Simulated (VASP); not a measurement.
**From an unnamed-code input to VASP: CsH (strained rocksalt)**

Unnamed-code input

```yaml
crystal:
  lattice:
    - [0.0457659737, 3.1892664583, 3.1892664583]
    - [3.1892664583, 0.0457659737, 3.1892664583]
    - [3.235032432, 3.235032432, 0.0]
  atoms:
    - { symbol: Cs, position: [0.0, 0.0, 0.0] }
    - { symbol: H, position: [0.5, 0.5, 0.5] }
kpoints:
  mp_grid: { grid: [8, 8, 8] }
  band_path:
    path:
      - [0.0, 0.0, 0.0]
      - [0.5, 0.0, 0.5]
      - [0.625, 0.25, 0.625]
      - [0.375, 0.375, 0.75]
      - [0.5, 0.5, 0.5]
      - [0.5, 0.25, 0.75]
      - [0.0, 0.5, 0.0]
      - [0.0, 0.0, 0.5]
    npoints: 1
hamiltonian:
  xc: pbe
scf:
  occupations: { method: fermi_dirac, width: 0.02 }
  n_extra_bands: 4
output:
  forces: true
  stress: true
  eigenvalues: true
  write_density: true
  write_potential: true
  elf: true
  volumetric_format: npy
```

**Question.** Which VASP files do the same job?

**Answer.** 

INCAR

```
GGA = PE
LASPH = .TRUE.
LELF = .TRUE.
PREC = Accurate
EDIFF = 1E-7
NELM = 120
LCHARG = .TRUE.
ISIF = 2
LWAVE = .FALSE.
ENCUT = 520
LREAL = .FALSE.
NSW = 0
NBANDS = 12
IBRION = -1
SIGMA = 0.02
ISMEAR = -1
```

KPOINTS

```
KPOINTS created by Atomic Simulation Environment
0
Gamma
8 8 8
0 0 0
```

KPOINTS_OPT

```
special points
8
Reciprocal
0.0000000000 0.0000000000 0.0000000000 1
0.5000000000 0.0000000000 0.5000000000 1
0.6250000000 0.2500000000 0.6250000000 1
0.3750000000 0.3750000000 0.7500000000 1
0.5000000000 0.5000000000 0.5000000000 1
0.5000000000 0.2500000000 0.7500000000 1
0.0000000000 0.5000000000 0.0000000000 1
0.0000000000 0.0000000000 0.5000000000 1
```

POSCAR

```
Cs H
 1.0000000000000000
     0.0457659737000000    3.1892664583000001    3.1892664583000001
     3.1892664583000001    0.0457659737000000    3.1892664583000001
     3.2350324320000001    3.2350324320000001    0.0000000000000000
 Cs  H
   1   1
Cartesian
  0.0000000000000000  0.0000000000000000  0.0000000000000000
  3.2350324320000001  3.2350324320000001  3.1892664583000001
```

VASP ran with the recommended PBE PAW datasets (10 valence electrons in the cell). Other inputs would serve too.

```
                           unnamed     VASP
gap between bands v and c  2.32 eV  2.30 eV
         least direct gap  2.33 eV  2.31 eV
                 pressure  0.3 GPa  0.3 GPa
```

Datasets and cutoffs are each program's own. VASP's cell holds 10 valence electrons and the unnamed code's 10. The unnamed code's stress includes a Pulay correction; VASP's doesn't.

Timing: the PBE single point behind this (2 atoms in its input) took 30 s (wall time) on one MPI rank of Intel Xeon 6975P-C. Launch command: `mpirun -np 1 vasp_std`. The host was shared with other jobs, which can slow a run.
